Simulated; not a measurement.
Method: DFT PBE, scalar-relativistic, plane waves, PAW. All cells share a 420 eV cutoff and Γ-centred k meshes spaced at most about 0.3 Å⁻¹ (about 0.25 or finer for metals, 2π included). No spin polarisation.

Temperature and zero-point effects are left out.

Compare these two cells of Zn₃Se, each relaxed at this level.

A.

```yaml
crystal:
  lattice:
    - [4.14458, 0.00000, 0.00000]
    - [0.00000, 4.14458, 0.00000]
    - [0.00000, 0.00000, 4.14458]
  atoms:
    - { symbol: Zn, position: [0.00000, 0.50000, 0.50000] }
    - { symbol: Zn, position: [0.50000, 0.00000, 0.50000] }
    - { symbol: Zn, position: [0.50000, 0.50000, 0.00000] }
    - { symbol: Se, position: [0.00000, 0.00000, 0.00000] }
```

B.

```yaml
crystal:
  lattice:
    - [-2.70912, 2.70912, 2.70912]
    - [2.70912, -2.70912, 2.70912]
    - [2.70912, 2.70912, -2.70912]
  atoms:
    - { symbol: Zn, position: [0.50000, 0.50000, 0.00000] }
    - { symbol: Zn, position: [0.50000, 0.00000, 0.50000] }
    - { symbol: Zn, position: [0.00000, 0.50000, 0.50000] }
    - { symbol: Se, position: [0.00000, 0.00000, 0.00000] }
```

Task: Which would you expect to be lower, and how large is the difference?

Result: B is lower, by 10 meV/atom. A has Zn and Se ordered on fcc sites, space group Pm-3m (No. 221), 17.8 Å³/atom and no gap on its mesh; B has space group Im-3m (No. 229), 19.9 Å³/atom and no gap. Counting Zn atoms around Se (those within 1.25 times the shortest such distance or 1.15 times the sum of covalent radii; the shortest distance is added where it is long for a bond), A has Se 12 from 2.9 Å and B has Se 6. The lower one is the more open, so pressure narrows the difference. Even the lower one lies +0.13 eV/atom against the reference forms of the elements (uncorrected), so neither is stable at this level. In A, Zn is surrounded by 4 Se at 2.93 Å and 8 Zn at 2.93 Å; Se is surrounded by 12 Zn at 2.93 Å. In B, Zn is surrounded by 2 Se at 2.71 Å and 4 Zn at 2.71 Å; Se is surrounded by 6 Zn at 2.71 Å. Both come from invented guesses.

For metals, differences of a few meV/atom aren't resolved. Cells relaxed within their symmetry can be saddle points.
